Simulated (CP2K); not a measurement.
BPt:

```
B Pt
1.0
     3.20352    0.00000    0.00000
    -0.03836    3.20329    0.00000
    -1.58258   -1.60164    2.27875
B Pt
1 1
Cartesian
  1.5826 1.6016 0.0000
  0.0000 0.0000 0.0000
```

The cell was built by a generator and needn't be a form met in nature.

Base run:

```yaml
Program: CP2K 2026.2
Functional: BLYP
Dispersion: D3(BJ)+ATM
Potentials_or_basis: GTH_POTENTIALS B GTH-BLYP-q3, Pt GTH-PBE-q18; TZVP-MOLOPT-PBE-GTH basis
Density_cutoff: 6123 eV
k_mesh: 12 × 12 × 12
Occupations: fermi-dirac, width 0.05 eV
Spin: no spin polarisation
```

Its results: band gap on the k mesh none (metal or under the smearing width); pressure -2.6 GPa.

Problem. The run is repeated on the same cell with these changes: dispersion from D3(BJ)+ATM to D3(BJ). What comes out?

Solution. Band gap on the k mesh none (metal or under the smearing width); pressure -3.7 GPa.

Caveats: the potentials were made for another functional, which shifts forces and pressure; the basis of atomic orbitals isn't converged, which shifts pressures, moduli and gaps; pairwise dispersion overbinds metals, which lowers pressure and volume.

Cost: of two timed runs behind this (inputs of 2 atoms), the shorter needed 2.1 min of wall time and the longer 2.7 min, on one thread of Arm Neoverse V2. Among them: BLYP+D3(BJ) single point, 2.1 min. Launch command: `OMP_NUM_THREADS=1 cp2k.psmp -i bpt_scf.inp -o bpt_scf.out`. The hosts were shared, so the times are rough.
